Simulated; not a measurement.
# Two states of YbAgSe₂

```yaml
crystal:
  lattice:
    - [0.00122, 5.63340, -0.00442]
    - [5.62504, 0.00122, -0.00770]
    - [2.82161, 2.82218, -6.20972]
  atoms:
    - { symbol: Ag, position: [0.00659, 0.03683, 0.96178] }
    - { symbol: Ag, position: [0.77794, 0.26412, 0.48297] }
    - { symbol: Yb, position: [0.53302, 0.53890, 0.94064] }
    - { symbol: Yb, position: [0.30031, 0.77720, 0.47038] }
    - { symbol: Se, position: [0.21108, 0.20939, 0.59792] }
    - { symbol: Se, position: [0.96499, 0.44264, 0.08620] }
    - { symbol: Se, position: [0.73688, 0.75377, 0.51237] }
    - { symbol: Se, position: [0.44717, 0.04932, 0.00549] }
```

Level: r2SCAN, with U_eff = 2.72 eV on Yb f (all-electron-ortho-atomic projectors); 500 eV; 4×4×3 (shifted by 0.5, 0.5, 0.5 steps) mesh; fermi-dirac occupations (width 0.1 eV); the program, fixed geometry.

State A: Yb3 up, Yb4 up (collinear spin). State B: no moments (no spin polarisation).

Q: Compare the two self-consistent states.

A: State A is lower by 23.1 meV an atom at zero smearing; in free energy at this smearing B lies +20.1 meV an atom from A.

```tsv
state	free energy (meV/atom)	largest moment in a small sphere (μB)	net moment (μB/cell)	gap on mesh (eV)	pressure (GPa)	largest force (eV/Å)
A	0.0	0.44	0.96	metal	3.4	3.99
B	20.1	0.00	0.00	metal	3.5	3.79
```

Origin: a cell with some sites substituted, so it need not be a known compound. Caveats: the k mesh is coarse if the cell is a metal; atoms or cell far from equilibrium.

Cost: of two timed runs behind this (inputs of 8 atoms), the shorter took 1.9 min of wall time and the longer 9.8 min, on one thread (processor not recorded). The program was a development build.
